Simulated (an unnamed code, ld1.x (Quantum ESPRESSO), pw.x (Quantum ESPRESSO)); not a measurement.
Equation-of-state test of one PAW potential (boron)

ld1.x (Quantum ESPRESSO) 7.5 input, shortened:

```
&input
   title='B', zed=5., rel=1, dft='PBESOL', iswitch=3,
   config='[He] 2s1.5 2p0 3d-2'
 /
 &inputp
   pseudotype=3, lpaw=.true., tm=.true., lloc=-1, rcloc=1.35,
   nlcc=.true., new_core_ps=.true., rcore=1.20,
   which_augfun='PSQ', rmatch_augfun=0.95
 /
6
2S  1  0   1.50   0.00  1.10  1.15  0.0
2S  1  0   0.00   0.70  1.10  1.15  0.0
2P  2  1   0.00   0.00  1.90  2.50  0.0
2P  2  1   0.00   0.95  1.90  2.50  0.0
3D  3  2  -2.00   0.15  1.65  2.15  0.0
3D  3  2  -2.00   2.60  1.65  2.15  0.0
 &test
   configts(1)='2s1.5 2p0'
 /
```

Atomic tests: cutoffs needed: 21 Ry and 30 Ry (the cutoffs (Ry, on a coarse ladder) from which the occupation-weighted sum of valence levels, in a spherical-Bessel basis at the reference potential, stays within 10 and 1 mRy of its value at 400 Ry); ghost test: no extra level below or beside the all-electron valence levels (s, p, d, f tested) (spherical-Bessel basis up to 400 Ry, 20 bohr box); largest excitation error: +19 meV (all-electron minus pseudo) for 2s0 2p3, out of 7 test configurations.

Crystal test: diamond B in pw.x 7.5, no spin, 11³ k-points, Fermi–Dirac smearing 0.01 Ry, cutoffs 40/740 Ry. The lattice is a test structure that the element need not adopt, and mesh and smearing are coarse.

pw.x input:

```
&control
  calculation='scf', prefix='x', pseudo_dir='./', outdir='./tmp', tstress=.true., disk_io='low'
/
&system
  ibrav=0, nat=2, ntyp=1, ecutwfc=40, ecutrho=740, nbnd=10,
  occupations='smearing', smearing='fd', degauss=0.01
/
&electrons
  conv_thr=1e-09, mixing_beta=0.4, electron_maxstep=70
/
ATOMIC_SPECIES
B 1.0 B.UPF
CELL_PARAMETERS angstrom
  0.00000000 2.01620173 2.01620173
  2.01620173 0.00000000 2.01620173
  2.01620173 2.01620173 0.00000000
ATOMIC_POSITIONS crystal
B 0.0000 0.0000 0.0000
B 0.2500 0.2500 0.2500
K_POINTS automatic
11 11 11 0 0 0
```

```bash
pw.x < B.scf.in > B.scf.out
```

Question: How does the run end?

Answer: It converges; the pressure is -2.32 GPa against 0.07 GPa from all-electron LAPW. The largest radius (2.50 bohr) exceeds half the bond length (1.65 bohr), so the spheres overlap, which is one possible source of error among others. This is a poor potential for the solid. The log shows:

```
     charge density cutoff     =     740.0000  Ry
     scf convergence threshold =      1.0E-09
     Exchange-correlation= SLA  PW   PSX  PSC
     number of k points=    56  Fermi-Dirac smearing, width (Ry)=  0.0100
     iteration #  1     ecut=    40.00 Ry     beta= 0.40
     total energy              =     -22.33045708 Ry
     estimated scf accuracy    <       0.03117035 Ry
     iteration #  2     ecut=    40.00 Ry     beta= 0.40
     total energy              =     -22.32942819 Ry
     estimated scf accuracy    <       0.00938116 Ry
     iteration #  3     ecut=    40.00 Ry     beta= 0.40
     total energy              =     -22.33018114 Ry
     estimated scf accuracy    <       0.00007493 Ry
     iteration #  4     ecut=    40.00 Ry     beta= 0.40
     total energy              =     -22.33033173 Ry
     estimated scf accuracy    <       0.00004691 Ry
     [... 9 iterations left out ...]
     iteration # 14     ecut=    40.00 Ry     beta= 0.40
     total energy              =     -22.33033293 Ry
     estimated scf accuracy    <       0.00000031 Ry
     iteration # 15     ecut=    40.00 Ry     beta= 0.40
     total energy              =     -22.33033282 Ry
     estimated scf accuracy    <       0.00000072 Ry
     iteration # 16     ecut=    40.00 Ry     beta= 0.40
     total energy              =     -22.33033285 Ry
     estimated scf accuracy    <          6.5E-09 Ry
     iteration # 17     ecut=    40.00 Ry     beta= 0.40
     the Fermi energy is     6.5431 ev
!    total energy              =     -22.33033285 Ry
     estimated scf accuracy    <          9.0E-10 Ry
     smearing contrib. (-TS)   =      -0.00426861 Ry
     The total energy is F=E-TS. E is the sum of the following terms:
     one-electron contribution =       5.48581121 Ry
     hartree contribution      =       0.56568921 Ry
     xc contribution           =      -4.52234393 Ry
     ewald contribution        =     -12.72448907 Ry
     one-center paw contrib.   =     -11.13073165 Ry
     convergence has been achieved in  17 iterations
          total   stress  (Ry/bohr**3)                   (kbar)     P=      -23.24
```

Run time: one of the runs behind this took 2 s of wall time on one thread of Arm Neoverse V1. The machine was shared with other jobs, which can slow a run.
